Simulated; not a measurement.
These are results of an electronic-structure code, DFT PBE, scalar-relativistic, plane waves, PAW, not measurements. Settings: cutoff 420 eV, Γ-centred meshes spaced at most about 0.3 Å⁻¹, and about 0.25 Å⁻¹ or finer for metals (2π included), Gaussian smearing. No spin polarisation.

These are static total energies at zero pressure.

Compare these two cells of HfGa2SeS2, each relaxed at this level.

A. Space group P4/mmm (No. 123), tetragonal, a = 5.469 Å, c = 4.991 Å. Hf has 2 Se at 2.50 Å; Ga has 2 Se at 2.73 Å and 4 S at 3.10 Å; Se is surrounded by 2 Hf at 2.50 Å and 4 Ga at 2.73 Å; S has 1 S at 2.07 Å, 1 S at 2.92 Å and 4 Ga at 3.10 Å.

B. Space group P4/mmm (No. 123), tetragonal, a = 5.174 Å, c = 5.165 Å. Hf is surrounded by 2 Se at 2.58 Å; Ga is surrounded by 2 Ga at 2.56–2.60 Å and 4 S at 2.90 Å; Se has 2 Hf at 2.58 Å and 4 S at 2.59 Å; S is surrounded by 2 Se at 2.59 Å and 4 Ga at 2.90 Å.

Question: Which arrangement of the elements on these sites is preferred, and by what margin?

Answer: A is lower, by 57 meV/atom. The two share one framework of sites and differ in which element sits where. A has space group P4/mmm (No. 123), 24.9 Å³/atom and no gap on its mesh; B has space group P4/mmm (No. 123), 23.0 Å³/atom and no gap. Counting S or Se atoms around Ga and Hf (for each partner element, those within 1.25 times its shortest distance or 1.15 times the sum of covalent radii, where it is the nearest in units of that sum or under 1.3; the shortest distance is added where it is long for a bond), A has Hf 2, Ga 2 and B has Hf 2, Ga 4 from 2.9 Å. A holds S–S pairs (shortest 2.07 Å); in B the shortest S–S distance is 3.66 Å. The lower one is the more open, so pressure narrows the difference. Even the lower one lies +0.37 eV/atom against the reference forms of the elements (uncorrected), so neither is stable at this level. Both come from invented guesses. The lowest form computed isn't among them: it has space group P-6m2 (No. 187), 28.0 Å³/atom and lies 0.60 eV/atom below the best shown.

Spin–orbit coupling, which can matter for Hf, is left out.
